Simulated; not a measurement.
Computed with an electronic-structure code, DFT PBE, scalar-relativistic, plane waves, PAW. Cutoff 420 eV, Γ-centred meshes of about 0.25 Å⁻¹ or finer for metals and 0.3 Å⁻¹ for insulators (2π included), Gaussian smearing. No spin polarisation.

All energies are static (0 K, no zero-point motion).

Compare these two cells of ScGa₃N₂, each relaxed at this level.

A.

```
CELL_PARAMETERS angstrom
3.39358 0.00000 0.00000
-1.69679 2.93893 0.00000
0.00000 0.00000 9.47968
ATOMIC_POSITIONS crystal
Sc 0.00000 0.00000 0.00000
Ga 0.33333 0.66667 0.30311
Ga 0.66667 0.33333 0.69689
Ga 0.00000 0.00000 0.50000
N 0.33333 0.66667 0.11412
N 0.66667 0.33333 0.88588
```

B.

```
CELL_PARAMETERS angstrom
3.38842 0.00000 0.00000
-1.69421 2.93446 0.00000
0.00000 0.00000 19.14164
ATOMIC_POSITIONS crystal
Sc 0.00000 0.00000 0.00000
Sc 0.00000 0.00000 0.50000
Ga 0.33333 0.66667 0.15012
Ga 0.66667 0.33333 0.84988
Ga 0.00000 0.00000 0.75000
Ga 0.33333 0.66667 0.34988
Ga 0.66667 0.33333 0.65012
Ga 0.00000 0.00000 0.25000
N 0.33333 0.66667 0.05649
N 0.66667 0.33333 0.94351
N 0.33333 0.66667 0.44351
N 0.66667 0.33333 0.55649
```

Question: Which form is favoured at zero pressure, and by what margin per atom?

Answer: A is lower, by 14 meV/atom. A has space group P-3m1 (No. 164), 15.8 Å³/atom and no gap on its mesh; B has space group P6_3/mmc (No. 194), 15.9 Å³/atom and no gap. Counting N atoms around Ga and Sc (those within 1.25 times the shortest such distance or 1.15 times the sum of covalent radii, 1.27 where that leaves under three; the shortest distance is added where it exceeds 1.18 times the sum of covalent radii; a slash parts the counts of unlike sites), A has Sc 6, Ga 1/6 from 4.1 Å and B has Sc 6, Ga 1/6 from 4.2 Å. In A, around Sc lie 6 N at 2.24 Å, 6 Sc at 3.39 Å and 6 Ga at 3.48 Å; Ga on a site of symmetry 3m has 1 N at 1.79 Å and 3 Ga at 2.71 Å; N has 1 Ga at 1.79 Å and 3 Sc at 2.24 Å; 1 more site not described. In B, around Sc lie 6 N at 2.24 Å, 6 Sc at 3.39 Å and 6 Ga at 3.48 Å; Ga on a site of symmetry 3m has 1 N at 1.79 Å and 3 Ga at 2.74 Å; N has 1 Ga at 1.79 Å and 3 Sc at 2.24 Å; 1 more site not described. Both come from trial cells of a structure search, whose lowest cell (Amm2, 14.0 Å³/atom) lies 126 meV/atom below the lower of the two.

For metals, differences of a few meV/atom aren't resolved. Trial moments fell under 0.15 μB along the way in P-3m1 and P6_3/mmc; another start might hold them. Cells relaxed within their symmetry can be saddle points. Some types were kept out of the candidates beforehand, so the set may lack a known form.

Wall times with 6 to 12 atoms in the input, where recorded: PBE single point (4 runs), 5.5 to 14 s each on one thread; PBE cell relaxation (3 runs), 47 s to 10 min each on 1 to 4 threads. They ran on Intel Xeon 6975P-C (Granite Rapids). Launch command of the longest: `dft run input.yaml --threads 4 --pin off --max-ram 10240MiB --backend cpu --events-out ev --progress --plain --runs-dir out`. The times give a sense of scale, and aren't a controlled comparison. The hosts were shared, and the program was a development build.
